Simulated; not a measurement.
Single point with r2SCAN, no spin polarisation. Cutoff 500 eV, PAW datasets, 3×5×2 Γ-centred k mesh, gaussian filling (width 0.0316 eV).

Computed maps in the lattice plane spanned by a (left to right, 7.31 Å, 22 points from zero) and c (bottom to top, 9.57 Å, 26 points from zero), 90° apart, at height 0.782 along b. The fields are smooth PAW ones with compensation charges, not the true ones near nuclei.

Valence density. Digits on a logarithmic scale: 0 up to 0.03 e/Å³, each further digit a factor of 1.6, 9 from 1.3 e/Å³ up:
```
7654556554332223579999
7655799865432223579999
6557999996433333467997
5458999996443334456666
4457999995433344455554
3345899964333344555543
3344566654333456898643
3334445555444469999954
3333445677655579999974
3333346899876579999964
3222357999986558999854
2212357999986545666543
3212346899965444444443
4322345677654333344555
6543334555433222345677
8654334443322112356899
9865434443322112457999
9865444455443222468999
9764445566665433457999
7653345789976544456788
5432346899997654445566
3221246899998654444444
3211246799997644444443
4322235678876543455555
5433334566654333467886
7544444555433223579999
```

ELF. Ten even steps from '0' (0.00) to '9' (0.75):
```
8742112223210002685324
8841378632321001576336
9723987973332111478889
7425930793232222479999
4324986971222222357876
2222589721112221122332
2222122223212222576211
2222224688643238989711
2211137999986349606931
2110148987898438848942
2100158732588514999533
1000168722477521232223
2100269975665321113565
6310159998643111247998
7642236886421000269987
5675334432100000387644
2577433332100001476200
1577434566542101576100
3686336876666422476400
6773147754456753477655
7631147620036874347777
2100047610026874323343
0000037630146753233321
2100027876667632468875
5311125898775212689887
7532223577531002787446
```

**Question.** The cell is TaTeAs. Which atoms lie within 0.2 Å of this plane, and where (fractions of a and c)?

**Answer.** Ta at (0.26, 0.84), Ta at (0.77, 0.64), As at (0.39, 0.55), As at (0.89, 0.96), Te at (0.43, 0.16), Te at (0.93, 0.31). The whole cell:
```xyz
12
Lattice="7.3077 0.0232 -0.0194 0.0124 3.8837 -0.0013 -0.0255 -0.0033 9.5708" Properties=species:S:1:pos:R:3 pbc="T T T"
Ta    1.8253    0.8959    3.3095
Ta    1.9026    2.9589    8.0685
Ta    5.1460    0.8549    1.4054
Ta    5.6311    2.9507    6.1505
As    0.9255    1.0862    0.2887
As    2.8690    2.8459    5.3002
As    4.1557    1.1179    4.3954
As    6.4568    3.1156    9.1398
Te    0.8171    0.9843    6.1735
Te    3.1284    3.1907    1.5209
Te    4.3576    1.3421    8.1126
Te    6.8309    3.0577    2.9943
```

Origin: a known structure type with other elements, at an estimated volume, so it need not be a known compound. Caveats: many states at the Fermi level without spin polarisation, so a magnetic state may lie lower; the k mesh is coarse if the cell is a metal; atoms or cell far from equilibrium.

Timing: the run behind this (12 atoms in its input) needed 2.9 min of wall time on one thread (processor not recorded). The program was a development build.
